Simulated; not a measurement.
**Two states of VClO**

```xyz
6
Lattice="3.7409 0.0109 -0.0253 0.0095 3.2627 -0.0106 -0.0530 -0.0254 7.8363" Properties=species:S:1:pos:R:3 pbc="T T T"
V     0.0544    1.6363    1.0490
V     1.7601    0.0184    7.0631
Cl    0.0473    0.0150    2.7328
Cl    1.6401    1.5511    5.2851
O     0.0204    3.1801    7.4839
O     1.9737    1.6162    0.3139
```

Method: r2SCAN, with U_eff = 2.43 eV on V d (all-electron-ortho-atomic projectors); PAW, plane waves to 500 eV, 5×6×3 (shifted by 0, 0, 0.5 steps) mesh, gaussian occupations (width 0.2732 eV), atoms fixed.

State A: V1 up, V2 up (collinear spin). State B: V1 up, V2 down (collinear spin).

Problem. Compare the two self-consistent states.

Solution. State A is lower by 4.7 meV an atom at zero smearing.

```tsv
state	free energy (meV/atom)	largest moment in a small sphere (μB)	net moment (μB/cell)	gap on mesh (eV)	pressure (GPa)	largest force (eV/Å)
A	0.0	1.57	4.00	0.70	7.1	3.70
B	4.6	1.52	0.01	0.67	7.2	3.72
```

Origin: a strained cell with displaced atoms, so it need not be a known compound. Caveats: an odd or shifted mesh can miss the band edges, so this level's true gap may be smaller; atoms or cell far from equilibrium; wide smearing; the gap is not wide against the smearing.

Time and hardware: of two timed runs behind this (inputs of 6 atoms), the shorter needed 92 s of wall time and the longer 94 s, on one thread (processor not recorded). The program was a development build.
